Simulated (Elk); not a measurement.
Band table of Zn (bcc type)

```
cell (Å)
  -1.5588 1.5588 1.5588
  1.5588 -1.5588 1.5588
  1.5588 1.5588 -1.5588
atom  nuclear charge  fractional position
  1  30.00  0.0000 0.0000 0.0000
```

This is a prototype cell at a chosen volume, and whether it is the ground state is a separate question.

Level of theory: DFT with PBE, scalar-relativistic, in Elk 11.2.3 (with local patches); a Γ-centred 17×17×17 k mesh, Fermi–Dirac smearing of 0.054 eV, R·Kmax = 7.5, lmax = 8, sphere radii Zn 2.42 bohr, no spin polarisation. all-electron APW+lo with Dirac cores.

Elk's basis wasn't converged run by run.

Path points, in fractions of the reciprocal vectors: Γ (0.000, 0.000, 0.000), H (0.500, -0.500, 0.500), N (0.000, 0.000, 0.500), P (0.250, 0.250, 0.250). The distance column jumps between branches of the path. Levels in eV from the Fermi level; bands 4 to 12, counted from the lowest band of the run. The gap is zero.

```
# k(1/Å) point b4 b5 b6 b7 b8 b9 b10 b11 b12
0.000 Γ -10.51 -7.78 -7.78 -7.78 -7.26 -7.26 19.42 19.42 19.42
0.202 - -10.35 -7.77 -7.77 -7.76 -7.29 -7.25 17.90 17.90 18.22
0.403 - -9.88 -7.76 -7.76 -7.70 -7.35 -7.22 15.40 15.40 16.16
0.605 - -9.15 -7.73 -7.73 -7.62 -7.47 -7.14 13.04 13.04 14.13
0.806 - -8.36 -7.67 -7.67 -7.61 -7.51 -6.82 10.90 10.90 12.34
1.008 - -7.99 -7.78 -7.58 -7.58 -7.38 -5.80 9.00 9.00 10.87
1.209 - -7.98 -7.95 -7.44 -7.44 -7.26 -4.15 7.37 7.37 9.73
1.411 - -8.11 -8.09 -7.29 -7.29 -7.15 -2.13 6.04 6.04 8.91
1.612 - -8.24 -8.22 -7.15 -7.15 -7.06 0.18 5.03 5.03 8.37
1.814 - -8.32 -8.32 -7.03 -7.03 -7.01 2.61 4.41 4.41 8.02
2.015 H -8.35 -8.35 -6.99 -6.99 -6.99 4.19 4.19 4.19 7.68
2.219 - -8.32 -8.31 -7.06 -7.04 -6.99 3.34 3.38 4.41 8.24
2.423 - -8.24 -8.21 -7.23 -7.16 -6.98 1.92 1.98 5.05 8.67
2.626 - -8.16 -8.03 -7.47 -7.30 -6.96 0.47 0.83 6.05 9.24
2.830 - -8.16 -7.80 -7.71 -7.39 -6.94 -0.80 -0.01 7.35 10.04
3.033 - -8.27 -7.91 -7.54 -7.37 -6.93 -1.82 -0.56 8.89 11.07
3.237 - -8.40 -8.05 -7.32 -7.31 -6.91 -2.50 -0.87 10.50 12.21
3.441 N -8.45 -8.09 -7.28 -7.22 -6.91 -2.74 -0.97 11.46 12.86
3.644 - -8.44 -8.08 -7.29 -7.23 -6.96 -4.17 0.78 11.68 13.04
3.848 - -8.43 -8.03 -7.31 -7.24 -7.09 -5.89 3.47 12.32 13.59
4.051 - -8.57 -7.97 -7.33 -7.27 -7.24 -7.16 6.50 13.35 14.47
4.255 - -9.16 -7.90 -7.68 -7.46 -7.33 -7.25 9.82 14.72 15.67
4.458 - -9.87 -7.83 -7.76 -7.62 -7.31 -7.25 13.39 16.36 17.14
4.662 - -10.35 -7.79 -7.77 -7.74 -7.28 -7.26 17.10 18.18 18.67
4.866 Γ -10.51 -7.78 -7.78 -7.78 -7.26 -7.26 19.42 19.42 19.42
5.071 - -10.34 -7.79 -7.79 -7.73 -7.27 -7.27 17.48 17.89 17.89
5.276 - -9.86 -7.82 -7.82 -7.58 -7.28 -7.28 14.60 14.98 14.98
5.482 - -9.12 -7.87 -7.87 -7.31 -7.29 -7.29 11.79 12.24 12.24
5.687 - -8.34 -7.94 -7.94 -7.28 -7.28 -6.72 9.21 9.79 9.79
5.892 - -7.99 -7.99 -7.88 -7.26 -7.26 -5.51 6.95 7.62 7.62
6.098 - -8.01 -8.01 -7.71 -7.24 -7.24 -3.76 5.05 5.74 5.74
6.303 - -7.99 -7.99 -7.71 -7.22 -7.22 -1.61 3.55 4.14 4.14
6.508 - -7.93 -7.93 -7.82 -7.21 -7.21 0.85 2.45 2.82 2.82
6.611 P -7.89 -7.89 -7.89 -7.21 -7.21 1.96 2.28 2.28 2.28
6.714 - -7.97 -7.85 -7.85 -7.21 -7.21 1.69 1.81 1.81 3.64
6.919 - -8.11 -7.78 -7.78 -7.22 -7.22 1.12 1.12 1.25 6.68
7.124 - -8.15 -7.76 -7.76 -7.22 -7.22 0.78 0.78 1.08 9.95
7.330 - -8.07 -7.81 -7.81 -7.20 -7.20 0.80 0.80 1.13 13.28
7.535 - -7.93 -7.93 -7.87 -7.15 -7.15 1.16 1.16 1.41 15.03
7.740 - -8.08 -8.08 -7.59 -7.09 -7.09 1.83 1.83 1.92 13.13
7.946 - -8.22 -8.22 -7.30 -7.04 -7.04 2.68 2.72 2.72 10.69
8.151 - -8.32 -8.32 -7.08 -7.00 -7.00 3.61 3.68 3.68 8.64
8.356 H -8.35 -8.35 -6.99 -6.99 -6.99 4.19 4.19 4.19 7.68
10.102 P -7.89 -7.89 -7.89 -7.21 -7.21 1.96 2.28 2.28 2.28
10.203 - -7.95 -7.91 -7.82 -7.21 -7.21 1.44 1.45 2.89 3.17
10.404 - -8.04 -8.01 -7.63 -7.23 -7.22 -0.04 0.40 4.65 5.12
10.606 - -8.18 -8.08 -7.38 -7.25 -7.22 -1.26 -0.31 6.73 7.30
10.807 - -8.34 -8.09 -7.27 -7.22 -7.12 -2.17 -0.74 9.02 9.71
11.009 - -8.44 -8.09 -7.28 -7.22 -6.94 -2.68 -0.94 11.07 12.17
11.110 N -8.45 -8.09 -7.28 -7.22 -6.91 -2.74 -0.97 11.46 12.86
```

Time and hardware: the Elk run behind this needed 25 s of wall time on one thread of Arm Neoverse N1. The command was `OMP_NUM_THREADS=1 elk`. The host was shared with other jobs, which can slow a run.
